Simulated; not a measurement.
Polymorphs of Al₂BP₃

All numbers below come from DFT PBE, scalar-relativistic, plane waves, PAW. All cells share a 420 eV cutoff and Γ-centred k meshes spaced at most about 0.3 Å⁻¹ (about 0.25 or finer for metals, 2π included). No spin polarisation.

Energies over the elements count from the elements' standard structures at the same level, with no fitted energy shifts. The references include black phosphorus.

These are static total energies at zero pressure. The comparison covers the computed candidates alone. Kohn–Sham gaps at this level usually fall short of measured ones. The reference form of P is held partly by dispersion forces, which this level lacks.

Invented guesses were relaxed alike, and ends that match in structure were merged. ΔE counts from the first row. Coordination counts P atoms around Al and B (those within 1.25 times the shortest such distance or 1.15 times the sum of covalent radii; a plus sign parts nearer from farther groups; the shortest distance is added where it is long for a bond). The ends were matched against large subsets of the Crystallography Open Database and the Materials Project, so a missing match doesn't prove that a structure is unreported.

```tsv
#	reached from	type and space group	atoms	Å³/atom	coordination	ΔE (meV/atom)	gap on mesh (eV)	in databases
1	Al and B ordered on zinc blende sites	I-4m2 (No. 119)	6	17.6	Al 4, B 4	0	0.90	no match
2	Al and B ordered on zinc blende sites	P3m1 (No. 156)	6	17.8	Al 4, B 1+3	27	1.07	no match
3	Al and B ordered on wurtzite sites	P6_3mc (No. 186)	12	17.8	Al 4, B 1+3	38	0.92	no match
4	Li3GdBi2 type (P-3m1)	P-3m1 (No. 164)	6	14.1	Al 3, B 6+2 from 3.5 Å	463	0.00	no match
5	Dy2Fe3Ni type (R-3m)	R-3m (No. 166)	6	15.1	Al 3, B 6 from 2.3 Å	834	0.00	no match
6	Mg3HgAu2 type (P4/mmm)	P4/mmm (No. 123)	6	13.3	Al 8, B 8 from 2.4 Å	875	0.00	no match
7	CsAu3Se2 type (P-3m1), changed on relaxing	P6/mmm (No. 191)	6	15.2	Al 6 from 2.8 Å, B 12 from 3.4 Å	1051	0.00	no match
8	random cell	P6/mmm (No. 191)	6	15.7	Al 6, B 6 from 2.5 Å	1151	0.00	no match
9	ErB2Ru3 type (P6/mmm)	P6/mmm (No. 191)	6	17.6	Al 6, B 12 from 3.4 Å	1266	0.00	no match
10	random cell	P6/mmm (No. 191)	6	21.7	Al 1, B 6 from 2.5 Å	1317	0.00	no match
```

The lowest: Space group I-4m2 (No. 119), tetragonal, a = 3.623 Å, c = 16.111 Å. Al is surrounded by 4 P at 2.33–2.35 Å; around B lie 4 P at 2.11 Å; P on a site of symmetry 2mm has 2 B at 2.11 Å and 2 Al at 2.35 Å; around P on a site of symmetry -4m2 lie 4 Al at 2.33 Å. Its energy over the elements is −0.342 eV/atom. A negative formation energy is needed for stability but isn't enough: competing phases decide. An observed structure of this formula, if there is one, may be missing.

```cif
data_structure
_symmetry_space_group_name_H-M 'I-4m2'
_symmetry_Int_Tables_number 119
_cell_length_a 3.6231
_cell_length_b 3.6231
_cell_length_c 16.1110
_cell_angle_alpha 90.000
_cell_angle_beta 90.000
_cell_angle_gamma 90.000
_cell_volume 211.48
loop_
_atom_site_label
_atom_site_type_symbol
_atom_site_symmetry_multiplicity
_atom_site_Wyckoff_symbol
_atom_site_fract_x
_atom_site_fract_y
_atom_site_fract_z
_atom_site_occupancy
Al1 Al 4 e 0.50000 0.50000 0.15925 1
B1 B 2 a 0.00000 0.00000 0.00000 1
P1 P 4 f 0.00000 0.50000 0.06680 1
P2 P 2 d 0.50000 0.00000 0.25000 1
```

The second: Space group P3m1 (No. 156), trigonal, a = 3.669 Å, c = 9.180 Å. Around Al on its first site lie 4 P at 2.31–2.38 Å; Al on its second site has 4 P at 2.31–2.36 Å; around B lie 1 P at 1.98 Å and 3 P at 2.21 Å; P on its first site is surrounded by 3 B at 2.21 Å and 1 Al at 2.38 Å; 2 more sites not described. Counting P atoms around Al and B, the first has Al 4, B 4 and the second has Al 4, B 1+3. Cells relaxed within their symmetry can be saddle points. Some types were kept out of the candidates beforehand, so the set may lack a known form.
